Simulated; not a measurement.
Structure search for HfSi2B4

All numbers below come from an electronic-structure code, DFT PBE, scalar-relativistic, plane waves, PAW. All cells share a 420 eV cutoff and Γ-centred k meshes spaced at most about 0.3 Å⁻¹ (about 0.25 or finer for metals, 2π included). No spin polarisation.

The zero of energy is the elements' standard structures at the same level; no fitted shifts are applied.

These are static total energies at zero pressure. Larger cells and other orderings weren't all tried, so the list isn't exhaustive. For metals, differences of a few meV/atom aren't resolved. Spin–orbit coupling, which can matter for Hf, is left out.

Invented guesses were relaxed alike, and ends that match in structure were merged. ΔE counts from the first row. Coordination counts B atoms around Hf and Si (those within 1.25 times the shortest such distance or 1.15 times the sum of covalent radii, 1.27 where that leaves under three; a plus sign parts nearer from farther groups; the shortest distance is added where it exceeds 1.18 times the sum of covalent radii). The ends were matched against large subsets of the Crystallography Open Database and the Materials Project, so a missing match doesn't prove that a structure is unreported.

```
#                                        reached from  type and space group  atoms  Å³/atom            coordination  ΔE (meV/atom)  gap on mesh (eV)  in databases
1  a relaxed cell, shaken at random and relaxed again         P2/m (No. 10)      7     11.1            Hf 8, Si 2+2              0              0.00      no match
2                 a cell proposed by chemical analogy      P6/mmm (No. 191)      7     11.1  Hf 12, Si 6 from 2.5 Å              1              0.00      no match
3                                         random cell            Cm (No. 8)      7     12.3              Hf 9, Si 3             33              0.00      no match
4                                         random cell         Pmmm (No. 47)      7     11.0              Hf 8, Si 4             42              0.00      no match
```

The first two are tied within the noise. The first: Space group P2/m (No. 10), monoclinic, a = 4.680 Å, b = 3.189 Å, c = 5.211 Å, β = 92.4°. Hf is surrounded by 8 B at 2.47–2.58 Å, 4 Si at 2.69–2.73 Å and 2 Hf at 3.19 Å; Si has 2 B at 2.13 Å, 2 B at 2.35 Å, 1 Si at 2.48 Å, 2 Hf at 2.69–2.73 Å and 1 Si at 2.74 Å; around B on its first site lie 2 B at 1.69–1.75 Å, 2 Si at 2.13 Å and 2 Hf at 2.47 Å; B on its second site is surrounded by 3 B at 1.69–1.80 Å, 2 Si at 2.35 Å and 2 Hf at 2.58 Å. Its energy over the elements is +0.04 eV/atom. The separate elements lie lower, so it is unstable against them. An observed structure of this formula, if there is one, may be missing.

```cif
data_structure
_symmetry_space_group_name_H-M 'P2/m'
_symmetry_Int_Tables_number 10
_cell_length_a 4.6799
_cell_length_b 3.1889
_cell_length_c 5.2108
_cell_angle_alpha 90.000
_cell_angle_beta 92.403
_cell_angle_gamma 90.000
_cell_volume 77.70
loop_
_atom_site_label
_atom_site_type_symbol
_atom_site_symmetry_multiplicity
_atom_site_Wyckoff_symbol
_atom_site_fract_x
_atom_site_fract_y
_atom_site_fract_z
_atom_site_occupancy
Hf1 Hf 1 b 0.00000 0.50000 0.00000 1
Si1 Si 2 n 0.48341 0.50000 0.73678 1
B1 B 2 m 0.77737 0.00000 0.68936 1
B2 B 2 m 0.87064 0.00000 0.36685 1
```

The second: Space group P6/mmm (No. 191), hexagonal, a = 3.041 Å, c = 9.718 Å. Hf is surrounded by 12 B at 2.52 Å and 6 Hf at 3.04 Å; around Si lie 6 B at 2.49 Å and 1 Si at 2.58 Å; around B lie 3 B at 1.76 Å, 3 Si at 2.49 Å and 3 Hf at 2.52 Å. Counting B atoms around Hf and Si, the first has Hf 8, Si 2+2 and the second has Hf 12, Si 6 from 2.5 Å. The first holds Si–Si pairs (shortest 2.48 Å) and B–B units of three or more atoms (shortest 1.69 Å); the second holds B–B nets (shortest 1.76 Å). Cells relaxed within their symmetry can be saddle points.

```cif
data_structure
_symmetry_space_group_name_H-M 'P 1'
_symmetry_Int_Tables_number 1
_cell_length_a 3.0410
_cell_length_b 3.0410
_cell_length_c 9.7178
_cell_angle_alpha 90.000
_cell_angle_beta 90.000
_cell_angle_gamma 120.000
_cell_volume 77.82
loop_
_atom_site_label
_atom_site_type_symbol
_atom_site_fract_x
_atom_site_fract_y
_atom_site_fract_z
_atom_site_occupancy
Hf1 Hf 0.00000 0.00000 0.00000 1
Si1 Si 0.00000 0.00000 0.63271 1
Si2 Si 0.00000 0.00000 0.36729 1
B1 B 0.66667 0.33333 0.18619 1
B2 B 0.33333 0.66667 0.18619 1
B3 B 0.33333 0.66667 0.81381 1
B4 B 0.66667 0.33333 0.81381 1
```
